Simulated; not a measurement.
The elements of this relaxed trial crystal are hidden behind letters.

```
lattice vectors (Å)
   4.2017    0.0000    0.0000
   0.0000    4.2017    0.0000
   0.0000    0.0000   12.1257
fractional positions
X 0.0000 0.0000 0.7651
X 0.5000 0.5000 0.5000
X 0.0000 0.0000 0.2349
Z 0.5000 0.5000 0.0000
Q 0.5000 0.0000 0.6328
Q 0.0000 0.5000 0.3672
Q 0.5000 0.0000 0.1015
Q 0.0000 0.5000 0.8985
```

Level of theory: DFT PBE, scalar-relativistic, plane waves, PAW. The final run on the 8-atom cell used 420 eV, a Γ-centred 10×10×4 mesh, 0.10 eV smearing and no spin polarisation.

- Space group: P-4m2 (No. 115)
- Conventional cell: a = 4.202 Å, c = 12.126 Å
- Volume per atom: 26.76 Å³
- Density: 5.48 g/cm³
- Energy over the elements: +0.08 eV/atom
- Gap on the 10×10×4 mesh of the 8-atom cell: 0 eV (the bands overlap slightly)

Energies are uncorrected and count from the elements' standard states at the same level.

**Question.** X is a p-block element of period 4, Z is a p-block element of period 2 and Q is a p-block element of period 5. Which elements are they?

**Answer.** X = Ga, Z = B, Q = Sb, so the formula is Ga3BSb4. Density times volume gives a mean mass of 5.48 × 26.76/1.6605 = 88.3 u per atom, and this set has 88.4 u. Ga on a site of symmetry 2mm has 4 Sb at 2.64–2.65 Å; around B lie 4 Sb at 2.43 Å; Sb on its first site is surrounded by 4 Ga at 2.64–2.65 Å; 2 more sites not described. Other sets within the hints have nearly the same mass, so mass alone doesn't settle it; this one was computed.

Spin–orbit coupling, which can matter for Sb, is left out. The zero gap may come from the functional, which often closes small gaps, or the cell may be a true semimetal. A structure relaxed within its symmetry needn't be a true minimum. Another cell of Ga3BSb4 relaxed alike, in P-43m, lies 16 meV/atom lower, so this cell isn't the stable form at this level.

Wall times with 8 atoms in the input, where recorded: PBE single point, 5.2 s; PBE cell relaxation (3 runs), 36 s to 3.7 min each. They ran on one thread of Intel Xeon 6975P-C (Granite Rapids). Launch command: `dft run input.yaml --threads 1 --pin off --max-ram 2560MiB --backend cpu --events-out ev --progress --plain --runs-dir out`. The times give a sense of scale, and aren't a controlled comparison. The hosts were shared with other jobs. The program was a development build.
